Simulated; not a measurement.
Computed with an electronic-structure code, DFT PBE, scalar-relativistic, plane waves, PAW. All cells share a 420 eV cutoff and Γ-centred k meshes spaced at most about 0.3 Å⁻¹ (about 0.25 or finer for metals, 2π included). No spin polarisation.

Each guess is relaxed in cell and atoms at zero pressure, on a coarse mesh first where it starts far from rest and then on a converged one. The steps can't lower the symmetry of the start, but it can rise. Energies are static (0 K, no zero-point motion).

Two unrelaxed guesses for Ta2F:

Guess 1.

```
CELL_PARAMETERS angstrom
3.19933 -1.72916 0.00000
3.19933 1.72916 0.00000
-0.11588 0.00000 4.18019
ATOMIC_POSITIONS crystal
Ta 0.01409 0.76786 0.84024
Ta 0.23214 0.98591 0.15976
F 0.75378 0.24622 0.50000
```

Guess 2.

```
CELL_PARAMETERS angstrom
4.85464 0.00000 0.00000
0.00000 4.85464 0.00000
0.00000 0.00000 3.09830
ATOMIC_POSITIONS crystal
Ta 0.30670 0.30670 0.00000
Ta 0.19330 0.80670 0.50000
Ta 0.69330 0.69330 0.00000
Ta 0.80670 0.19330 0.50000
F 0.00000 0.00000 0.00000
F 0.50000 0.50000 0.50000
```

Problem. Do they relax into the same structure? If not, which is lower?

Solution. No. Guess 1 ends lower, by 0.71 eV/atom. Guess 1: C2 at 15.4 Å³/atom → C2/m at 16.6 Å³/atom; Guess 2: P4_2/mnm at 12.2 Å³/atom → P4_2/mnm (anti-rutile type) at 15.6 Å³/atom. Counting F atoms around Ta (those within 1.25 times the shortest such distance or 1.15 times the sum of covalent radii), the end of guess 1 has Ta 2 and the end of guess 2 has Ta 3. End of guess 1. Conventional cell: a = 6.039 Å, b = 2.792 Å, c = 6.134 Å, β = 105.3°. Ta has 2 F at 2.40 Å, 1 Ta at 2.61 Å, 4 Ta at 2.79–2.80 Å and 4 Ta at 3.33 Å; F has 4 Ta at 2.40 Å and 2 F at 2.79 Å. End of guess 2. Conventional cell: a = 5.100 Å, c = 3.590 Å. Ta is surrounded by 1 F at 2.13 Å, 2 F at 2.32 Å, 1 Ta at 2.95 Å, 8 Ta at 3.15 Å and 4 Ta at 3.59–3.67 Å; F is surrounded by 2 Ta at 2.13 Å and 4 Ta at 2.32 Å.

Ends held by symmetry can be saddle points. These runs have no spin–orbit coupling, which can matter for Ta. In C2/m an odd number of electrons in the primitive cell allows no gap without spin; a larger cell or a magnetic state could open one. A magnetic state wasn't ruled out in cells without spin, among them C2/m.
